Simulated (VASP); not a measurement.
# Sr3Ti4O11 in VASP: notebook, part 2 of 2

VASP 6.6.1.

## Step 3: Core levels, LDA

The input, INCAR:

```
PREC = Accurate
ENCUT = 450
EDIFF = 1E-6
ISMEAR = -1
SIGMA = 0.05
LREAL = False
LASPH = True
NELM = 80
ALGO = Normal
ISIF = 2
LWAVE = False
LCHARG = False
GGA = CA
ICORELEVEL = 1
```

The input, KPOINTS:

```
Automatic mesh
0
Gamma
  6 6 1
```

The input, POSCAR:

```
Sr3Ti4O11                               
1.0
    3.9050000000      0.0000000000      0.0000000000
    0.0000000000      3.9050000000      0.0000000000
    0.0000000000      0.0000000000     23.7150000000
  Ti              O               Sr            
     4    11     3
Direct
     0.5000000000000000    0.5000000000000000    0.2617009494906325
     0.5000000000000000    0.5000000000000000    0.4198789924667427
     0.5000000000000000    0.5000000000000000    0.5801210075332575
     0.5000000000000000    0.5000000000000000    0.7382990505093676
     0.5000000000000000    0.0000000000000000    0.2589363369812808
     0.0000000000000000    0.5000000000000000    0.2589363369812808
     0.5000000000000000    0.5000000000000000    0.3380539454615977
     0.5000000000000000    0.0000000000000000    0.4193449962852733
     0.0000000000000000    0.5000000000000000    0.4193449962852733
     0.5000000000000000    0.5000000000000000    0.5000000000000000
     0.5000000000000000    0.0000000000000000    0.5806550037147264
     0.0000000000000000    0.5000000000000000    0.5806550037147264
     0.5000000000000000    0.5000000000000000    0.6619460545384024
     0.5000000000000000    0.0000000000000000    0.7410636630187194
     1.0000000000000000    0.5000000000000000    0.7410636630187194
     0.0000000000000000    0.0000000000000000    0.3327566694649482
     0.0000000000000000    0.0000000000000000    0.5000000000000000
     0.0000000000000000    0.0000000000000000    0.6672433305350516
```

Potentials or basis: VASP PAW LDA potentials, release 64 (Ti_sv, O, Sr_sv).

The run is started by

```
cat potpaw_LDA.64/Ti_sv/POTCAR potpaw_LDA.64/O/POTCAR potpaw_LDA.64/Sr_sv/POTCAR > POTCAR
mpirun -np 1 vasp_std > vasp.out
```

OUTCAR:

```text
PREC = Accurate
   ENCUT = 450
   EDIFF = 1E-6
   ISMEAR = -1
   LREAL = False
   LASPH = True
   NELM = 80
   ISIF = 2
   GGA = CA

 ion  position               nearest neighbor table
   1  0.500  0.500  0.262-   7 1.81   6 1.95   5 1.95   5 1.95   6 1.95  16 3.23  16 3.23  16 3.23
                            16 3.23
   2  0.500  0.500  0.420-  10 1.90   7 1.94   9 1.95   8 1.95   8 1.95   9 1.95  17 3.35  17 3.35
                            17 3.35  17 3.35  16 3.45  16 3.45  16 3.45  16 3.45
   3  0.500  0.500  0.580-  10 1.90  13 1.94  12 1.95  11 1.95  11 1.95  12 1.95  17 3.35  17 3.35
                            17 3.35  17 3.35  18 3.45  18 3.45  18 3.45  18 3.45
   4  0.500  0.500  0.738-  13 1.81  14 1.95  15 1.95  14 1.95  15 1.95  18 3.23  18 3.23  18 3.23
                            18 3.23
   5  0.500  0.000  0.259-   1 1.95   1 1.95  16 2.62  16 2.62
   6  0.000  0.500  0.259-   1 1.95   1 1.95  16 2.62  16 2.62
   7  0.500  0.500  0.338-   1 1.81   2 1.94  16 2.76  16 2.76  16 2.76  16 2.76
   8  0.500  0.000  0.419-   2 1.95   2 1.95  17 2.73  17 2.73  16 2.83  16 2.83
   9  0.000  0.500  0.419-   2 1.95   2 1.95  17 2.73  17 2.73  16 2.83  16 2.83
  10  0.500  0.500  0.500-   2 1.90   3 1.90  17 2.76  17 2.76  17 2.76  17 2.76
  11  0.500  0.000  0.581-   3 1.95   3 1.95  17 2.73  17 2.73  18 2.83  18 2.83
  12  0.000  0.500  0.581-   3 1.95   3 1.95  17 2.73  17 2.73  18 2.83  18 2.83
  13  0.500  0.500  0.662-   4 1.81   3 1.94  18 2.76  18 2.76  18 2.76  18 2.76
  14  0.500  0.000  0.741-   4 1.95   4 1.95  18 2.62  18 2.62
  15  0.000  0.500  0.741-   4 1.95   4 1.95  18 2.62  18 2.62
  16  0.000  0.000  0.333-   5 2.62   6 2.62   6 2.62   5 2.62   7 2.76   7 2.76   7 2.76   7 2.76
                             8 2.83   9 2.83   8 2.83   9 2.83   1 3.23   1 3.23   1 3.23   1 3.23
  17  0.000  0.000  0.500-   8 2.73   9 2.73  11 2.73  12 2.73   9 2.73  12 2.73   8 2.73  11 2.73
                            10 2.76  10 2.76  10 2.76  10 2.76   2 3.35   3 3.35   3 3.35   3 3.35
  18  0.000  0.000  0.667-  14 2.62  15 2.62  15 2.62  14 2.62  13 2.76  13 2.76  13 2.76  13 2.76
                            11 2.83  12 2.83  12 2.83  11 2.83   4 3.23   4 3.23   4 3.23   4 3.23

  LATTYP: Found a simple tetragonal cell.
 ALAT       =     3.9050000000
 C/A-ratio  =     6.0729833547

  Lattice vectors:

 A1 = (   3.9050000000,   0.0000000000,   0.0000000000)
 A2 = (   0.0000000000,   3.9050000000,   0.0000000000)
 A3 = (   0.0000000000,   0.0000000000,  23.7150000000)

[... 195 lines left out ...]
   3-  1s  -4838.7668  2s   -529.3517  2p   -438.2649
   4-  1s  -4838.6910  2s   -529.1326  2p   -438.0611
   5-  1s   -499.7044
   6-  1s   -499.7044
   7-  1s   -500.5754
   8-  1s   -500.1274
   9-  1s   -500.1274
  10-  1s   -500.3686
  11-  1s   -500.1274
  12-  1s   -500.1274
  13-  1s   -500.5754
  14-  1s   -499.7044
  15-  1s   -499.7044
  16-  1s -15843.9790  2s  -2140.8613  2p  -1904.8643  3s   -323.6480  3p   -247.1855
       3d   -120.0738
  17-  1s -15844.2884  2s  -2141.1706  2p  -1905.1738  3s   -323.9512  3p   -247.4886
       3d   -120.3771
  18-  1s -15843.9790  2s  -2140.8613  2p  -1904.8643  3s   -323.6480  3p   -247.1855
       3d   -120.0738

 E-fermi :   0.7810     XC(G=0):  -7.3768

 val. band max:        0.2474453751   @ k =   0.5000   0.5000   0.0000
 cond. band min:       1.3320807760   @ k =   0.0000   0.0000   0.0000
 fundamental gap:      1.0846354009
 Fermi energy:         0.7809886702

 k-point     1 :       0.0000    0.0000    0.0000
  band No.  band energies     occupation
      1     -56.2166      2.00000
      2     -56.2152      2.00000
      3     -56.0084      2.00000
      4     -56.0083      2.00000
      5     -33.0761      2.00000
      6     -32.9986      2.00000
[... 859 lines left out ...]
     83       4.0420      0.00000
     84       4.2154      0.00000
 [bands above 84 left out]

------------------------ aborting loop because EDIFF is reached ----------------------------------------

  FORCE on cell =-STRESS in cart. coord.  units (eV):
  Direction    XX          YY          ZZ          XY          YZ          ZX
  --------------------------------------------------------------------------------------
  -------------------------------------------------------------------------------------
  Total      -12.7482614    -12.7482614     -1.7086008      0.0000000     -0.0000000      0.0000000
  in kB      -56.4802144    -56.4802144     -7.5698275      0.0000000     -0.0000000      0.0000000
  external PRESSURE =     -40.1767521 kB  Pullay stress =       0.0000000 kB

 VOLUME and BASIS-vectors are now :
 -----------------------------------------------------------------------------
  energy-cutoff  :      450.00
  volume of cell :      361.63
      direct lattice vectors                 reciprocal lattice vectors
     3.905000000  0.000000000  0.000000000     0.256081946  0.000000000  0.000000000
     0.000000000  3.905000000  0.000000000     0.000000000  0.256081946  0.000000000
     0.000000000  0.000000000 23.715000000     0.000000000  0.000000000  0.042167405

 POSITION                                       TOTAL-FORCE (eV/Angst)
 -----------------------------------------------------------------------------------
      1.95250      1.95250      6.20624        -0.000000      0.000000     -0.003334
      1.95250      1.95250      9.95743         0.000000     -0.000000      0.002479
      1.95250      1.95250     13.75757        -0.000000     -0.000000     -0.002479
      1.95250      1.95250     17.50876         0.000000      0.000000      0.003334
      1.95250      0.00000      6.14068        -0.000000     -0.000000     -0.001988
      0.00000      1.95250      6.14068         0.000000     -0.000000     -0.001988
[... 10 lines left out ...]
      0.00000      0.00000     11.85750         0.000000     -0.000000     -0.000000
      0.00000      0.00000     15.82368         0.000000     -0.000000      0.000059
 -----------------------------------------------------------------------------------
    total drift:                                0.000000      0.000000      0.000000

  FREE ENERGIE OF THE ION-ELECTRON SYSTEM (eV)
  ---------------------------------------------------
  free  energy   TOTEN  =      -159.4737143548 eV

  energy  without entropy=     -159.4737110844  energy(sigma->0) =     -159.47371272
```

OSZICAR:

```text
N       E                     dE             d eps       ncg     rms          rms(c)
DAV:   1     0.177547050216E+04    0.17755E+04   -0.69170E+04  1816   0.154E+03
DAV:   2     0.732299631123E+02   -0.17022E+04   -0.16410E+04  2072   0.479E+02
DAV:   3    -0.177099652575E+03   -0.25033E+03   -0.24853E+03  2146   0.186E+02
[... 17 lines left out ...]
DAV:  21    -0.159473320648E+03   -0.32540E-03   -0.29690E-05  2152   0.167E-02    0.864E-03
DAV:  22    -0.159473669571E+03   -0.34892E-03   -0.55453E-05  1652   0.139E-02    0.635E-03
DAV:  23    -0.159473700850E+03   -0.31278E-04   -0.88866E-06  1866   0.118E-02    0.300E-03
DAV:  24    -0.159473711767E+03   -0.10917E-04   -0.10184E-06  1178   0.404E-03    0.235E-03
DAV:  25    -0.159473713485E+03   -0.17182E-05   -0.30975E-07  1044   0.292E-03    0.142E-03
DAV:  26    -0.159473714355E+03   -0.86994E-06   -0.16880E-07   956   0.168E-03
   1 F= -.15947371E+03 E0= -.15947371E+03  d E =-.327035E-05
```

It took 5.7 min on 1 thread of Intel Xeon Platinum 8559C (Emerald Rapids), shared host; peak memory 0.39 GiB.

Results:

| Property | Result |
| --- | --- |
| Free energy | -159.4737 eV |
| Largest force | 0.004 eV/Å |
| Band gap on the k mesh | 1.08 eV, indirect (least direct gap 1.78 eV) |

Forces in eV/Å, atoms in the order of the input:
```
Ti   0.000  0.000 -0.003
Ti   0.000  0.000  0.002
Ti   0.000  0.000 -0.002
Ti   0.000  0.000  0.003
O    0.000  0.000 -0.002
O    0.000  0.000 -0.002
O    0.000  0.000 -0.004
O    0.000  0.000  0.002
O    0.000  0.000  0.002
O    0.000  0.000  0.000
O    0.000  0.000 -0.002
O    0.000  0.000 -0.002
O    0.000  0.000  0.004
O    0.000  0.000  0.002
O    0.000  0.000  0.002
Sr   0.000  0.000  0.000
Sr   0.000  0.000  0.000
Sr   0.000  0.000  0.000
```

Core levels (eV, on the scale of the bands):
```tsv
atom	levels
1 Ti	1s -4838.7, 2s -529.1, 2p -438.1
2 Ti	1s -4838.8, 2s -529.4, 2p -438.3
3 Ti	1s -4838.8, 2s -529.4, 2p -438.3
4 Ti	1s -4838.7, 2s -529.1, 2p -438.1
5 O	1s -499.7
6 O	1s -499.7
```

Caveat: the cutoff is under 1.25 times the usual one of these potentials, so pressure, stress and relaxed cells hold a basis-set (Pulay) error.
